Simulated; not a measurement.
## Ir, hcp: geometry optimisation

All numbers below come from DFT, RPBE, plane waves (420 eV) with PAW, scalar-relativistic. (PAW data from PBE, frozen cores regenerated.)

k-point mesh 13×13×7, Fermi-Dirac smearing 0.1 eV, no spin polarisation. Cell and atoms relax.

Starting structure:

```
Ir
1.0
     2.71486    0.00000    0.00000
    -1.35743    2.35114    0.00000
     0.00000    0.00000    4.43337
Ir
2
Cartesian
  0.0000 1.5674 1.1083
  1.3574 0.7837 3.3250
```

What cell does the relaxation end in?

P6_3/mmc with a = 2.760 Å, c = 4.475 Å (c/a = 1.622); 14.76 Å³ per atom against 14.15 at the start (4.3 %).

How much energy does the relaxation gain?

28.5 meV per atom.

The RPBE relaxation behind this (2 atoms in its input) needed 5.9 s (wall time) on 2 threads of Intel Xeon Platinum 8488C (Sapphire Rapids). The host was shared, and the program was a development build.
